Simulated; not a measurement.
ZrS2 (CdCl2 type), relaxed with r2SCAN+rVV10: 7 runs in a plane-wave code, each a construction of maximally localised Wannier functions. Space group R-3m (No. 166), trigonal; a = 3.679 Å, c = 17.968 Å in the conventional setting, 23.40 Å³ an atom. Around Zr lie 6 S at 2.57 Å; around S lie 3 Zr at 2.57 Å. No spin polarisation and no zero-point or thermal motion; the cell was built from a prototype and may be hypothetical.

```
Zr S
1.0
     1.83946    1.06201    5.98935
    -1.83946    1.06201    5.98935
     0.00000   -2.12402    5.98935
Zr S
1 2
Direct
  0.00000 0.00000 0.00000
  0.25323 0.25323 0.25323
  0.74677 0.74677 0.74677
```

Windows count from the top of the filled bands; a dash means that no such window was set (without an outer window there is no disentanglement).

```csv
functional,SCF mesh,trial orbitals,functions,mesh,window (eV),frozen (eV),Ω total (Å²),Ω invariant (Å²),largest spread (Å²),least projectability,"interpolation miss of the model's filled bands (eV, to the nearest computed level)"
PBE,6×6×6,"S s, S p",8,4×4×4,–,–,13.05,10.98,1.65,0.73,0.172
PBE,6×6×6,S p,6,6×6×6,–,–,14.26,13.73,2.38,0.72,0.051
r2SCAN,6×6×6,"S s, S p",8,6×6×6,–,–,13.68,11.62,1.73,0.73,0.042
r2SCAN,6×6×6,S p,6,6×6×6,–,–,13.82,13.34,2.31,0.73,0.043
HSE06,6×6×6,"S s, S p",8,6×6×6,–,–,13.38,11.37,1.70,0.74,–
```

Problem. Estimate from these rows what the further settings give.

| functional | SCF mesh | trial orbitals | functions | mesh | window (eV) | frozen (eV) |
| --- | --- | --- | --- | --- | --- | --- |
| PBE | 6×6×6 | S s, S p | 8 | 6×6×6 | – | – |
| PBE | 6×6×6 | S s, S p | 8 | 8×8×8 | – | – |

Solution.

| functional | SCF mesh | trial orbitals | functions | mesh | window (eV) | frozen (eV) | Ω total (Å²) | Ω invariant (Å²) | largest spread (Å²) | least projectability | interpolation miss of the model's filled bands (eV, to the nearest computed level) |
| --- | --- | --- | --- | --- | --- | --- | --- | --- | --- | --- | --- |
| PBE | 6×6×6 | S s, S p | 8 | 6×6×6 | – | – | 14.15 | 12.04 | 1.80 | 0.73 | 0.050 |
| PBE | 6×6×6 | S s, S p | 8 | 8×8×8 | – | – | 14.64 | 12.53 | 1.87 | 0.73 | 0.018 |

A dash in the last column means that the miss wasn't evaluated.

For S s, S p with PBE the spread goes 13.05 Å² (4×4×4), 14.15 Å² (6×6×6), 14.64 Å² (8×8×8): finite differences on a coarse mesh understate it.

Spin-orbit coupling is left out.

Cost: 7 timed runs behind this (inputs of 3 atoms) took 0.89 s to 3 min of wall time each (median 2 s), on 4 threads of Intel Xeon 6975P-C (Granite Rapids). Launch command: `dft run input.yaml --threads 4 --pin off --max-ram 3686MiB --backend cpu --events-out ev --progress --plain --runs-dir out`. The hosts were shared with other jobs. The program was a development build.
